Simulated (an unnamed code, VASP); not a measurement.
# Two plane-wave programs on Pb

Contents of INCAR:

```
SYSTEM = Pb
PREC = Accurate
ENCUT = 600
EDIFF = 1E-6
ISMEAR = 0
SIGMA = 0.1
LREAL = .False.
LASPH = .True.
NELM = 100
ALGO = Normal
ISIF = 3
LWAVE = .False.
LCHARG = .False.
GGA = PE
IBRION = 2
NSW = 90
EDIFFG = -0.04
```

The input KPOINTS:

```
Automatic mesh
0
Gamma
  4 4 4
  0 0 0
```

POSCAR

```
Pb
1.0
    0.0000000000      3.2858725824      3.2858725824
    3.2858725824      0.0000000000      3.2858725824
    3.2858725824      3.2858725824      0.0000000000
Pb
2
Direct
    0.5000000000      0.5000000000      0.5000000000
    0.7500000000      0.7500000000      0.7500000000
```

Input for the unnamed code:

```yaml
crystal:
  lattice:
    - [0.0, 3.2858725824, 3.2858725824]
    - [3.2858725824, 0.0, 3.2858725824]
    - [3.2858725824, 3.2858725824, 0.0]
  atoms:
    - { symbol: Pb, position: [0.5, 0.5, 0.5] }
    - { symbol: Pb, position: [0.75, 0.75, 0.75] }
basis:
  ecutwfc: 420
kpoints:
  mp_grid: { grid: [4, 4, 4] }
hamiltonian:
  xc: pbe
scf:
  occupations: { method: gaussian, width: 0.1 }
  lower_state_search: "off"
output:
  forces: true
  stress: true
  eigenvalues: true
relax:
  adjacent_minimum: "off"
  f_tol: 0.04
  max_steps: 70
  cell: { stress_tol: 0.4 }
```

Alike in both runs: task relaxation of cell and atoms; functional PBE; k mesh 4 × 4 × 4; occupations gaussian, width 0.1 eV; no spin polarisation.

```csv
,VASP,unnamed code
version,VASP 6.6.1,unnamed code
potentials or method,"VASP PAW PBE potentials, release 64 (Pb_d)","scalar-relativistic, plane waves, PAW"
plane-wave cutoff (eV),600,420
valence electrons in the cell,28,28
```

The unnamed code gave:

* gap on the k mesh at the Fermi level, each at its own relaxed structure (eV): none
* relaxed volume (Å³/atom): 44.78
* relaxed cell length with the largest relative difference (Å): 5.022
* energy change over the relaxation (meV/atom): -244

Problem. Which values does VASP return?

Solution. gap on the k mesh at the Fermi level, each at its own relaxed structure (eV): none; relaxed volume (Å³/atom): 44.78; relaxed cell length with the largest relative difference (Å): 5.022; energy change over the relaxation (meV/atom): -242.

A gap of «none» marks a metal or a gap that the smearing closes.

Caveats: the k mesh is coarse (spacing up to 0.41 Å⁻¹), so the values aren't converged; the volume moved by over 15 % (VASP). The runs have no spin-orbit coupling, so splittings on Pb are missing.
